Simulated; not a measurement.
Ag2Pb, all-electron reference calculation

This is artificial Ag2Pb in the fluorite structure, strained and with atoms displaced.

Level of theory: DFT, PBE, all-electron full-potential LAPW, scalar-relativistic valence, Dirac core shells, point nucleus. Coarse mesh: 2×2×2 (half-step shift), σ = 0.15 eV (Fermi–Dirac). In metals such a mesh can move stress, forces and moments by their own size. On this fcc-type cell the shift lowers the mesh's symmetry. The run is spin-unpolarised. Atoms are numbered as listed.

Extended XYZ with forces in eV/Å (pressure in GPa):

```xyz
3
Lattice="-3.5280 -0.0281 3.2586 0.0578 3.3489 3.2882 -3.6274 3.4188 -0.1276" Properties=species:S:1:pos:R:3:forces:R:3 pbc="T T T" pressure=-1.14
Pb   -6.3694    4.6834    4.7245   -0.1036   -0.0801   -0.0056
Ag   -8.1831    6.3503    6.3354    0.2021   -0.1970   -0.4026
Ag  -11.7040    9.7132    9.5227   -0.0984    0.2771    0.4082
```

Stress tensor (GPa, compression positive):
```
-0.12 -1.33 -2.19
-1.33 -2.45  3.63
-2.19  3.63 -0.86
```

## Ag2Pb: forces and stress of a distorted cell

This is generated Ag2Pb built from the fluorite structure and then distorted, one atom being moved towards a neighbour.

PBE on all-electron PAW with datasets made for this cell: scalar relativity, no spin–orbit coupling, Dirac core shells, point nucleus. 2×2×2 (half-step shift) k-points (coarse, not zone-converged), Fermi–Dirac occupations at kT = 0.15 eV. In metals such a mesh can move stress, forces and moments by their own size. On this fcc-type cell the shift lowers the mesh's symmetry. The run is spin-unpolarised. Atoms are numbered as listed.

Lattice vectors (Å):
```
-3.5079  0.1017  3.4528
-0.0626  3.1866  3.4919
-3.6527  3.2924 -0.0431
```

| atom | x | y | z (fractional) |
| --- | --- | --- | --- |
| Pb1 | 0.7664 | 0.4855 | 0.5416 |
| Ag2 | 0.9989 | 0.7370 | 0.8132 |
| Ag3 | 0.5297 | 0.1278 | 0.3575 |

Task: Predict the output of the run.

Result: 
| atom | Fx (eV/Å) | Fy (eV/Å) | Fz (eV/Å) |
| --- | --- | --- | --- |
| Pb1 | -1.428 | -1.291 | -1.678 |
| Ag2 | 0.430 | -0.519 | -0.250 |
| Ag3 | 0.999 | 1.810 | 1.928 |

Stress tensor (GPa, compression positive):
```
2.30 1.43 4.18
1.43 0.52 6.91
4.18 6.91 4.53
```

- Pressure: 2.45 GPa
- Largest force: 2.827 eV/Å
